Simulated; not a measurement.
System: Ni₃Pb₂Se₂ (parent space group No. 166, strained and rattled), 7 atoms in the cell.

Computed with an electronic-structure code, PBE, all-electron LAPW, scalar-relativistic with a first-order correction to Dirac's equation for the inner shells, point nucleus.

k-mesh 3×3×3 Γ-centred; Fermi–Dirac smearing of 0.15 eV; starting moments Ni1 2, Ni2 2, Ni3 2 μB; no spin–orbit coupling.

```xyz
7
Lattice="-2.7099 4.8722 -0.0405 -5.4848 -0.0375 -0.0266 -2.7090 1.5849 4.6661" Properties=species:S:1:pos:R:3 pbc="T T T"
Ni   -6.0627    1.5530    1.1953
Ni   -4.7090    4.1089    1.1319
Ni   -7.4139    4.0179    1.1259
Pb   -8.6937    4.9322    3.4592
Pb   -3.3040    1.6183    1.1069
Se   -3.3206    1.5973    4.2491
Se   -6.0690    3.1489    2.7009
```

Forces on the other atoms:

```json
{"atom": "Ni1", "Fx (eV/Å)": "0.088", "Fy (eV/Å)": "-0.355", "Fz (eV/Å)": "-0.548"}
{"atom": "Ni2", "Fx (eV/Å)": "-0.013", "Fy (eV/Å)": "-0.341", "Fz (eV/Å)": "0.238"}
{"atom": "Ni3", "Fx (eV/Å)": "-0.225", "Fy (eV/Å)": "0.071", "Fz (eV/Å)": "-0.204"}
{"atom": "Pb4", "Fx (eV/Å)": "-0.292", "Fy (eV/Å)": "-0.477", "Fz (eV/Å)": "0.019"}
{"atom": "Se6", "Fx (eV/Å)": "0.308", "Fy (eV/Å)": "0.179", "Fz (eV/Å)": "-0.697"}
```

(1) What forces (eV/Å) act on Se7 and Pb5, and what is the pressure?

## Answers

(1) Se7: (0.338, 0.759, 1.106); Pb5: (-0.204, 0.164, 0.086). The pressure is 8.12 GPa.

All starting moments vanished in the run, so it ended non-magnetic; a magnetic state may lie lower. The k-mesh is coarse, so these values belong to this mesh and can lie far from the converged ones. Spin–orbit coupling is left out, which matters for 6p elements such as Tl, Pb and Bi.
